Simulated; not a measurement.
The calculation used DFT PBE, scalar-relativistic, plane waves, PAW. All cells share a 420 eV cutoff and Γ-centred k meshes spaced about 0.3 Å⁻¹ or finer (0.25 for metals, 2π included). No spin polarisation in the final relaxations.

These are static total energies at zero pressure. All come from trial cells, and lower structures may exist.

Task: Which of these relaxed structures of SnGe2 is the lowest in energy?
A. Space group P-3m1 (No. 164), trigonal, a = 3.975 Å, c = 5.070 Å. Sn is surrounded by 6 Ge at 3.00 Å; around Ge lie 3 Ge at 2.60 Å and 3 Sn at 3.00 Å.
B. Space group P-3m1 (No. 164), trigonal, a = 4.292 Å, c = 10.534 Å. Around Sn lie 3 Ge at 2.65 Å and 1 Sn at 2.87 Å; around Ge on its first site lie 1 Ge at 2.50 Å and 3 Sn at 2.65 Å; Ge on its second site has 4 Ge at 2.50–2.59 Å.
C. Space group Imma (No. 74), orthorhombic, a = 4.259 Å, b = 12.891 Å, c = 6.092 Å. Sn is surrounded by 2 Ge at 2.69 Å and 2 Sn at 2.81 Å; Ge has 3 Ge at 2.51–2.55 Å and 1 Sn at 2.69 Å.
D. Space group P-3m1 (No. 164), trigonal, a = 4.278 Å, c = 10.655 Å. Sn has 1 Ge at 2.68 Å and 3 Sn at 2.78 Å; around Ge on its first site lie 4 Ge at 2.51–2.58 Å; Ge on its second site has 3 Ge at 2.58 Å and 1 Sn at 2.68 Å.

Result: B. It has Sn and Ge ordered on diamond sites, space group P-3m1 (No. 164); the next, C, with Sn and Ge ordered on diamond sites, space group Imma (No. 74), lies 10 meV/atom higher. Counting Ge atoms around Sn (those within 1.25 times the shortest such distance or 1.15 times the sum of covalent radii), the lowest has Sn 3 and the next has Sn 2. Even the lowest lies +0.04 eV/atom against the elements.

The k mesh leaves some 4 meV/atom of noise in the energy of each metallic cell. Cells relaxed within their symmetry can be saddle points. Some candidate types were left out of the draw beforehand, so a known form may be missing.

Run times: 8 of the runs behind this (PBE cell relaxation; inputs of 3 to 6 atoms) took 31 s to 15 min of wall time each (median 2.1 min), on one thread of Intel Xeon at 2.5 GHz (Skylake/Cascade Lake). Launch command: `dft run input.yaml --threads 1 --pin off --max-ram 2560MiB --backend cpu --events-out ev --progress --plain --runs-dir out`. The hosts were shared, and the program was a development build.
